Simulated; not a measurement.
## Ionic part of the dielectric constant of AlTlSe2, mode by mode

Method: DFT PBE, scalar-relativistic, plane waves, PAW. Plane waves to 420 eV; Γ-centred k mesh 6×6×6; fixed occupations. No spin polarisation. Phonons by linear response, acoustic sum rule imposed.

Space group C2/c (No. 15), monoclinic, a = 10.359 Å, b = 9.150 Å, c = 6.255 Å, β = 125.4°. Al is surrounded by 4 Se at 2.42–2.43 Å, 2 Al at 3.13 Å and 1 Tl at 3.81 Å; Tl is surrounded by 2 Se at 3.18 Å, 2 Se at 3.38 Å, 2 Tl at 3.52 Å, 1 Al at 3.81 Å and 2 Se at 3.88 Å; Se is surrounded by 2 Al at 2.42–2.43 Å, 1 Tl at 3.18 Å, 1 Tl at 3.38 Å, 1 Se at 3.71 Å and 1 Tl at 3.88 Å.

It was reached by relaxing an invented guess, and it needn't be the stable form of this composition. Spin–orbit coupling is left out, which matters for heavy elements. Modes under 40 cm⁻¹ are poorly fixed, and the static dielectric constant leans on them.

The primitive cell has V = 241.57 Å³ and ε∞,xx = 6.399. Each polar mode adds Δε = (4.92064×10⁷/V)·S/ν² along x, with S its oscillator strength in e²/amu, ν in cm⁻¹ and V in Å³.

**Question.** From these modes, find each Δε and ε0,xx.
| ν (cm⁻¹) | S_xx (e²/amu) |
| --- | --- |
| 33.17 | 0.0349 |
| 46.36 | 0.03768 |
| 107.44 | 0.03372 |
| 313.07 | 0.3458 |
| 349.33 | 0.05798 |

**Answer.**
```tsv
ν (cm⁻¹)	Δε
33.17	6.46
46.36	3.57
107.44	0.60
313.07	0.72
349.33	0.10
```

The sum is 11.45, so ε0,xx = 17.85; the run's tensor has 17.84.

**Question.** Where do the longitudinal modes lie for a wave vector along x?

**Answer.** At 38.34, 60.04, 112.65, 328.68, 353.95 cm⁻¹. The Lyddane–Sachs–Teller product Π(ν_LO/ν_TO)² = 2.79 agrees with ε0/ε∞ = 2.79.

Run time: the PBE phonon run behind this took 22 min on 3 threads of AMD EPYC 7R43 (Zen 3), with a peak memory of 6.1 GiB. Launch command: `dft run input.yaml --threads 3 --pin off --max-ram 7680MiB --backend cpu --events-out ev --progress --plain --runs-dir out`. The host was shared, so the time is rough. The program was a development build.
